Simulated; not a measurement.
Calculation for TaP: DFT, LDA, all-electron LAPW, scalar-relativistic.

The cell comes from a relaxation on PAW files under the same functional, begun from a database entry that needn't be the ground state.

Command: `dft run input.yaml --threads 1 --pin off --max-ram 3072MiB --backend cpu --events-out ev --progress --plain --runs-dir out` It took 3.8 min on 1 thread of Intel(R) Xeon(R) 6975P-C (Granite Rapids), with other jobs on the host, peak memory 2.5 GiB.

```yaml
crystal:
  lattice:
    - [-1.7260696859, 1.7260696859, 5.0973138814]
    - [1.7260696859, -1.7260696859, 5.0973138814]
    - [1.7260696859, 1.7260696859, -5.0973138814]
  atoms:
    - { symbol: Ta, position: [0.0, 0.0, 0.0] }
    - { symbol: Ta, position: [0.75, 0.25, 0.5] }
    - { symbol: P, position: [0.5, 0.5, 0.0] }
    - { symbol: P, position: [0.25, 0.75, 0.5] }
kpoints:
  mp_grid: { grid: [15, 15, 15] }
  band_path:
    path:
      - [0.0, 0.0, 0.0]
      - [0.0, 0.0, 0.5]
      - [0.25, 0.25, 0.25]
      - [0.0, 0.5, 0.0]
      - [0.0, 0.0, 0.0]
      - [0.5, 0.5, -0.5]
      - [0.2786664494, 0.7213335506, -0.2786664494]
      - [-0.2786664494, 0.2786664494, 0.2786664494]
      - [0.0, 0.0, 0.0]
    npoints: 14
scf:
  occupations: { method: fermi_dirac, width: 0.05 }
hamiltonian:
  xc: lda
  pseudopotentials: { kind: all_electron, lapw: { basis_error: 0.0005 } }
output:
  forces: true
  stress: true
  eigenvalues: true
  populations: true
```

Output:

```
Ta: projections on atomic orbitals take those of the free atom 1s2 2s2 2p6 3s2 3p6 3d10 4s2 4p6 4d10 4f14 5s2 5p6 5d3 6s2, of charge +0.00 (hamiltonian.pseudopotentials.projection_atoms)
P: projections on atomic orbitals take those of the free atom 1s2 2s2 2p6 3s2 3p3, of charge +0.00 (hamiltonian.pseudopotentials.projection_atoms)
LAPW: plane waves up to 9.011 Å⁻¹, error target 5.0e-4 eV per atom; small_component_spin mean_spin; P in spheres of 1.059 Å, 13 of its electrons in bands, Dirac shells []; Ta in spheres of 1.382 Å, 43 of its electrons in bands, Dirac shells [] (how accurate: hamiltonian.pseudopotentials.lapw.basis_error, Limitations)
Engine: dft
Pseudopotentials: kind: all_electron
Pseudopotential: Ta, LAPW, valence charge 43, lapw/all_electron/scalar/gaussian/Ta, Koelling and Harmon's equation, gaussian nucleus
Pseudopotential: P, LAPW, valence charge 13, lapw/all_electron/scalar/gaussian/P, Koelling and Harmon's equation, gaussian nucleus
Functional definition: SPW92
  exchange = slater_x
  correlation = pw_c
Crystal: 4 atoms, lattice volume = 60.746 Å³
Basis set: ecut = 309.3961189031706 eV, 747 PW (Γ), FFT grids on a1+a3, a2+a3, a3, exchange–correlation at level 2
Bands: 68, of which v1, the nominal top of the filled ones, is band 56 counted from 1 (55 counted from 0)
Symmetry: 16 space group operations
Space group: I41/amd (ITA 141), of the structure as read, at distance tolerance 3.9e-5 Å
k-points: 288 of 3375
Non-local potential: Ta, projectors of the file, none
Non-local potential: P, projectors of the file, none
Initial density: superposition of atomic densities (chi_scale 0.1, normalization cell, long waves kept (reshape's long-wave potential 0.00 eV rms))
Initial wavefunctions: plane waves of lowest kinetic energy (no species holds an atomic orbital)
Functional: x = slater, c = lda
iter 1 solved again at ethr=5.40e-4 eV; its pass at ethr=1.00e-1 eV (dr2=6.04e-1 eV) is discarded
SCF iter   1: F=—  HF=-867199.802890 eV  |F-HF|=—  |Δ(HF+E_count)|=         —  Δρ=3.51e-2  dr2=6.06e-1  ethr=5.40e-4  ⟨swp⟩=2.5  Hψ=120282  notcnv=0
preconditioner: auto → Kerker (q_TF=auto, 3.021 Å⁻¹)  [metal: Δε(μ)=0.004 eV  Ē_g=22.040 eV  σ=0.050 eV  W_gap=0.02  n_scr=32 (ndim 8)  ℏωp=36.9 eV  f_vac=0.000  D(μ)=2.02/eV (n_scr^D=10)]
SCF iter   2: F=—  HF=-867199.501620 eV  |F-HF|=—  |Δ(HF+E_count)|=   3.01e-1  Δρ=2.00e-2  dr2=1.91e-1  ethr=5.40e-4  ⟨swp⟩=2.1  Hψ=59919  notcnv=0  defer=1
SCF iter   3: F=—  HF=-867199.449490 eV  |F-HF|=—  |Δ(HF+E_count)|=   5.21e-2  Δρ=1.34e-2  dr2=9.42e-2  ethr=1.70e-4  ⟨swp⟩=2.0  Hψ=58087  notcnv=0
SCF iter   4: F=—  HF=-867199.420579 eV  |F-HF|=—  |Δ(HF+E_count)|=   2.89e-2  Δρ=4.89e-3  dr2=1.53e-2  ethr=8.41e-5  ⟨swp⟩=2.0  Hψ=56510  notcnv=0
SCF iter   5: F=—  HF=-867199.415853 eV  |F-HF|=—  |Δ(HF+E_count)|=         —  Δρ=1.75e-3  dr2=2.18e-3  ethr=1.37e-5  ⟨swp⟩=2.1  Hψ=56786  notcnv=0
the basis was enlarged: its passes take 751.2 KiB over the memory plan, 1 of 1 planned eigensolver slots
iter 6 solved again at ethr=1.64e-7 eV; its pass at ethr=1.95e-6 eV (dr2=1.84e-4 eV) is discarded
SCF iter   6: F=—  HF=-867199.415390 eV  |F-HF|=—  |Δ(HF+E_count)|=   4.63e-4  Δρ=5.59e-4  dr2=1.84e-4  ethr=1.64e-7  ⟨swp⟩=2.0  Hψ=96571  notcnv=0
SCF iter   7: F=—  HF=-867199.415378 eV  |F-HF|=—  |Δ(HF+E_count)|=   1.22e-5  Δρ=2.25e-4  dr2=3.69e-5  ethr=1.64e-7  ⟨swp⟩=2.0  Hψ=56615  notcnv=0
SCF iter   8: F=—  HF=-867199.415374 eV  |F-HF|=—  |Δ(HF+E_count)|=   3.75e-6  Δρ=5.38e-5  dr2=3.29e-6  ethr=3.29e-8  ⟨swp⟩=2.0  Hψ=56616  notcnv=0
SCF iter   9: F=—  HF=-867199.415373 eV  |F-HF|=—  |Δ(HF+E_count)|=   6.26e-7  Δρ=1.80e-5  dr2=2.03e-7  ethr=2.94e-9  ⟨swp⟩=2.0  Hψ=56615  notcnv=0
SCF iter  10: F=-867199.415373 eV  HF=-867199.415373 eV  |F-HF|=1.08e-7  |Δ(HF+E_count)|=   1.62e-8  Δρ=8.82e-6  dr2=9.10e-8  ethr=1.82e-10  ⟨swp⟩=2.0  Hψ=56615  notcnv=0
SCF 1 converged in 10 iterations: F = -867199.415373 eV  dr2 = 9.10e-8
NSCF: frozen V_eff on 113 k-points
SCF converged after 10 iterations
Free energy (F): -867199.415373 eV
Harris-Foulkes:  -867199.415373 eV  (|F-HF|=1.08e-7)
Internal energy: -867199.398622 eV  (E = F + TS)
E sigma→0 (E₀):  -867199.406998 eV
Entropy (-TS):   -0.016751 eV (-4.188 meV/atom)
Fermi energy:    20.960005 eV
--- Per-component energies (eV) ---
  E_band       = -10150.569676
  E_kinetic    = 965670.819708
  E_xc         = -17951.162322
  E_electrostatic = -1814919.056009  (all electrons and nuclei)
  E_smearing   = -0.016751  (= −TS)
  E_closure    = 0.000000  (closes the sum)
  E_atoms      = -867164.340261  (free atoms, spherical and without spin; not in F)
  Σ components = -867199.415373   (vs F -867199.415373, Δ=0.00e0)
  Basis errors (estimates in eV, not in F): energy 1.9e-4 per atom: plane waves 1.7e-4 (9.1e-5 summed), levels above the bands 9.1e-85, relativity 6.7e-9, radial functions 2.3e-5, core shells 4.1e-8; eigenvalues (radial functions only) 9.8e-7; not estimated: angular momenta, meshes, grids; target (lapw.basis_error) 5.0e-4; muffin-tin radii P 1.059 Å, Ta 1.382 Å
--- Forces (eV/Å), atoms counted from 1 ---
  atom   1  Ta    -0.00000000    -0.00000000    -0.00000000
  atom   2  Ta     0.00000000    -0.00000000     0.00000000
  atom   3  P      0.00000000     0.00000000    -0.00000000
  atom   4  P     -0.00000000    -0.00000000     0.00000000
  max |Σ_I F_I| component: 6.72e-18 eV/Å
--- Stress (GPa, compression-positive) ---
       -0.205708      -0.000000       0.000000
       -0.000000      -0.205708       0.000000
        0.000000       0.000000      -0.042829
  P = ⅓ Tr σ = -0.1514 GPa (-1.514 kbar)
--- Band table (eV; the first three rows and the last of 288) ---
  k-point 0: bands = ["-373.3758", "-373.3758", "-373.3758", "-373.3758", "-373.3185", "-373.3185", "-195.4758", "-195.4758", "-195.4582", "-195.4582", "-195.4162", "-195.4162", "-195.4162", "-195.4162", "-195.4116", "-195.4116", "-146.8278", "-146.8278", "-98.2486", "-98.2484", "-98.1425", "-98.1425", "-98.1425", "-98.1425", "-46.8932", "-46.8536", "-13.5520", "-13.5520", "-13.5260", "-13.4968", "-13.4968", "-12.9825", "1.2037", "1.2037", "1.2053", "1.2053", "1.2629", "1.2705", "1.2731", "1.2898", "1.2906", "1.2906", "1.2913", "1.3057", "1.3057", "1.3100", "6.8332", "9.7124", "14.9731", "17.5411", "17.9974", "19.0463", "19.0463", "19.3831", "19.3831", "20.0561", "20.3426", "21.5237", "22.5943", "22.5943", "23.4723", "23.4723", "23.6969", "24.2684", "25.7244", "26.2104", "31.8064", "31.8591"]
  k-point 1: bands = ["-373.3758", "-373.3758", "-373.3758", "-373.3758", "-373.3185", "-373.3185", "-195.4758", "-195.4758", "-195.4582", "-195.4582", "-195.4162", "-195.4162", "-195.4162", "-195.4162", "-195.4116", "-195.4116", "-146.8278", "-146.8278", "-98.2486", "-98.2484", "-98.1425", "-98.1425", "-98.1425", "-98.1425", "-46.8924", "-46.8536", "-13.5592", "-13.5582", "-13.5424", "-13.5058", "-13.4799", "-12.9858", "1.2037", "1.2040", "1.2052", "1.2055", "1.2632", "1.2706", "1.2730", "1.2894", "1.2904", "1.2906", "1.2918", "1.3054", "1.3055", "1.3101", "6.9672", "9.8327", "14.9259", "17.2798", "17.8641", "18.0810", "18.5117", "19.4722", "19.7512", "20.1831", "20.7522", "21.8154", "22.4061", "22.4652", "23.6318", "23.6817", "23.9239", "25.0089", "25.9304", "26.7718", "31.0754", "31.2509"]
  k-point 2: bands = ["-373.3758", "-373.3758", "-373.3758", "-373.3758", "-373.3185", "-373.3185", "-195.4758", "-195.4758", "-195.4582", "-195.4582", "-195.4162", "-195.4162", "-195.4162", "-195.4162", "-195.4116", "-195.4116", "-146.8278", "-146.8278", "-98.2486", "-98.2484", "-98.1425", "-98.1425", "-98.1425", "-98.1425", "-46.8899", "-46.8538", "-13.5794", "-13.5751", "-13.5708", "-13.5303", "-13.4493", "-12.9958", "1.2036", "1.2047", "1.2050", "1.2059", "1.2642", "1.2708", "1.2727", "1.2881", "1.2901", "1.2906", "1.2931", "1.3044", "1.3048", "1.3103", "7.3480", "10.1525", "14.8333", "16.6828", "16.8824", "17.1635", "17.6694", "20.1470", "20.2881", "20.6036", "20.7481", "22.1127", "22.2195", "22.4694", "23.9950", "24.0786", "24.2703", "26.0130", "27.1090", "28.3219", "30.0516", "30.0649"]
  k-point 287: bands = ["-373.3758", "-373.3758", "-373.3758", "-373.3758", "-373.3185", "-373.3185", "-195.4758", "-195.4758", "-195.4582", "-195.4582", "-195.4162", "-195.4162", "-195.4162", "-195.4162", "-195.4116", "-195.4116", "-146.8278", "-146.8278", "-98.2485", "-98.2485", "-98.1425", "-98.1425", "-98.1425", "-98.1425", "-46.8734", "-46.8730", "-13.6043", "-13.5944", "-13.4637", "-13.4521", "-13.2606", "-13.2538", "1.2035", "1.2043", "1.2051", "1.2059", "1.2644", "1.2645", "1.2811", "1.2814", "1.2870", "1.2872", "1.3038", "1.3039", "1.3088", "1.3094", "8.1142", "8.1163", "16.5626", "16.7518", "17.9737", "18.3585", "18.6319", "19.2557", "19.7043", "19.8422", "20.0520", "20.9716", "21.3682", "22.1555", "24.5024", "24.5113", "24.9228", "24.9407", "26.7587", "26.8033", "30.8832", "31.2562"]
--- Löwdin populations: 4 sites ---
  site symbol       q [e]
     0     Ta     72.8798
     1     Ta     72.8798
     2      P     14.9436
     3      P     14.9436
  spilling = 0.002007 (of n_electrons = 176.000000)
```

populations.tsv:

```
# site	symbol	l	j	q
# orbitals = lowdin
# n_electrons = 176.000000
# spilling = 0.002007
# projection_atom_Ta: 1s2 2s2 2p6 3s2 3p6 3d10 4s2 4p6 4d10 4f14 5s2 5p6 5d3 6s2
# projection_atom_P: 1s2 2s2 2p6 3s2 3p3
0	Ta	0_1S	-	1.999999
0	Ta	0_2S	-	1.999981
0	Ta	0_3S	-	1.999775
0	Ta	0_4S	-	1.997612
0	Ta	0_5S	-	1.960745
0	Ta	0_6S	-	0.594903
0	Ta	1_2P	-	6.000000
0	Ta	1_3P	-	5.999995
0	Ta	1_4P	-	5.999902
0	Ta	1_5P	-	5.985261
0	Ta	2_3D	-	9.999997
0	Ta	2_4D	-	9.999945
0	Ta	2_5D	-	4.343232
0	Ta	3_4F	-	13.998448
1	Ta	0_1S	-	1.999999
1	Ta	0_2S	-	1.999981
1	Ta	0_3S	-	1.999775
1	Ta	0_4S	-	1.997612
1	Ta	0_5S	-	1.960745
1	Ta	0_6S	-	0.594903
1	Ta	1_2P	-	6.000000
1	Ta	1_3P	-	5.999995
1	Ta	1_4P	-	5.999902
1	Ta	1_5P	-	5.985261
1	Ta	2_3D	-	9.999997
1	Ta	2_4D	-	9.999945
1	Ta	2_5D	-	4.343232
1	Ta	3_4F	-	13.998448
2	P	0_1S	-	1.999826
2	P	0_2S	-	1.988892
2	P	0_3S	-	1.489814
2	P	1_2P	-	5.997944
2	P	1_3P	-	3.467113
3	P	0_1S	-	1.999826
3	P	0_2S	-	1.988892
3	P	0_3S	-	1.489814
3	P	1_2P	-	5.997944
3	P	1_3P	-	3.467113
```

Spin–orbit coupling is left out, which matters for the heavy atoms.
